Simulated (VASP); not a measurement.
A run of VASP 6.6.1:

File INCAR:

```
SYSTEM = LaSe
PREC = Accurate
ENCUT = 520
EDIFF = 1E-6
ISMEAR = -1
SIGMA = 0.05
LREAL = .FALSE.
LASPH = .TRUE.
NELM = 60
ALGO = Fast
ISIF = 2
LWAVE = .FALSE.
LCHARG = .TRUE.
GGA = CA
LELF = .TRUE.
LVHAR = .TRUE.
NBANDS = 16
```

KPOINTS

```
Automatic mesh
0
G
  20 20 20
  0 0 0
```

File POSCAR:

```
LaSe
1.0
    0.0000000000      2.9884881914      2.9884881914
    2.9884881914      0.0000000000      2.9884881914
    2.9884881914      2.9884881914      0.0000000000
La Se
1 1
Direct
    0.0000000000      0.0000000000      0.0000000000
    0.5000000000      0.5000000000      0.5000000000
```

Potentials or basis: VASP PAW LDA potentials, release 64 (La, Se).

Launch:

```sh
$ cat potpaw_LDA.64/La/POTCAR potpaw_LDA.64/Se/POTCAR > POTCAR
$ mpirun -np 1 vasp_std > vasp.out
```

Hardware: 1 thread of Intel(R) Xeon(R) 6975P-C (Granite Rapids), with other jobs on the host.

Problem. How long does it take, and how much memory?

Solution. It took 5.5 min on 1 thread of Intel(R) Xeon(R) 6975P-C (Granite Rapids) (shared host), peak memory 0.39 GiB. Counts: scf iterations 33, k points 256.
